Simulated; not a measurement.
## Two states of CrN

```
Cr N
1.0
     0.00000    2.08539    2.08539
     2.08539    0.00000    2.08539
     2.08539    2.08539    0.00000
Cr N
1 1
Direct
  0.00000 0.00000 0.00000
  0.50000 0.50000 0.50000
```

Level: PBE; 420 eV; 10×10×10 Γ-centred mesh; gaussian occupations (width 0.0818 eV); the program, fixed geometry.

State A: no moments (no spin polarisation). State B: Cr1 up (collinear spin).

Task: Compare the two self-consistent states.

Result: State B is lower by 181.6 meV an atom at zero smearing; in free energy at this smearing B lies -180.4 meV an atom from A.

```
state  free energy (meV/atom)  largest moment in a small sphere (μB)  net moment (μB/cell)  gap on mesh (eV)  pressure (GPa)  largest force (eV/Å)
    A                   180.4                                   0.00                  0.00             metal           -24.1                  0.00
    B                     0.0                                   2.24                  2.61             metal            -2.1                  0.00
```

Origin: a known structure type with other elements, at an estimated volume, so it need not be a known compound. Caveats: semilocal functionals often miss the gap of such magnets; odd electron count without spin polarisation, so a magnetic state may lie lower; atoms or cell far from equilibrium.

Of two timed runs behind this (inputs of 2 atoms), the shorter took 11 s of wall time and the longer 14 s, on one thread (processor not recorded). The program was a development build.
